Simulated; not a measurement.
Mg2Zn3Te5 (R3m) at 2 levels of theory

One geometry, relaxed with PBE; plane waves with PAW potentials, scalar-relativistic. No spin polarisation. Gaps are the least over mesh and band path; pressure is positive in compression.

```cif
data_structure
_symmetry_space_group_name_H-M 'R3m:H'
_symmetry_Int_Tables_number 160
_cell_length_a 4.4532
_cell_length_b 4.4532
_cell_length_c 54.9114
_cell_angle_alpha 90.000
_cell_angle_beta 90.000
_cell_angle_gamma 120.000
_cell_volume 943.04
loop_
_atom_site_label
_atom_site_type_symbol
_atom_site_symmetry_multiplicity
_atom_site_Wyckoff_symbol
_atom_site_fract_x
_atom_site_fract_y
_atom_site_fract_z
_atom_site_occupancy
Mg1 Mg 3 a 0.33333 0.66667 0.06461 1
Mg2 Mg 3 a 0.66667 0.33333 0.13484 1
Zn1 Zn 3 a 0.66667 0.33333 0.33088 1
Zn2 Zn 3 a 0.00000 0.00000 0.20241 1
Zn3 Zn 3 a 0.33333 0.66667 0.26668 1
Te1 Te 3 a 0.33333 0.66667 0.01325 1
Te2 Te 3 a 0.66667 0.33333 0.08362 1
Te3 Te 3 a 0.00000 0.00000 0.15364 1
Te4 Te 3 a 0.33333 0.66667 0.21791 1
Te5 Te 3 a 0.66667 0.33333 0.28217 1
```

```json
{"level": "PBE", "cutoff (eV)": "420", "k mesh": "6×6×6", "gap (eV)": "1.27", "pressure (GPa)": "0.0"}
```

Task: What comes out on the same cell with PBEsol?

Result:
| level | cutoff (eV) | k mesh | gap (eV) | pressure (GPa) |
| --- | --- | --- | --- | --- |
| PBEsol | 420 | 6×6×6 | 1.18 | -1.9 |

Spin-orbit coupling matters for the bands of heavy elements and is left out.

It was reached by relaxing an invented guess, and it needn't be the stable form of this composition.

Wall times with 10 atoms in the input, where recorded: PBE cell relaxation, 3 min; PBE single point, 4.4 min; PBEsol single point, 5 min. They ran on 4 threads of Intel Xeon at 2.5 GHz (Skylake/Cascade Lake). Launch command: `dft run input.yaml --threads 4 --pin off --max-ram 8192MiB --backend cpu --events-out ev --progress --plain --runs-dir out`. This isn't a like-for-like benchmark. The hosts were shared, so the times are rough. The program was a development build.
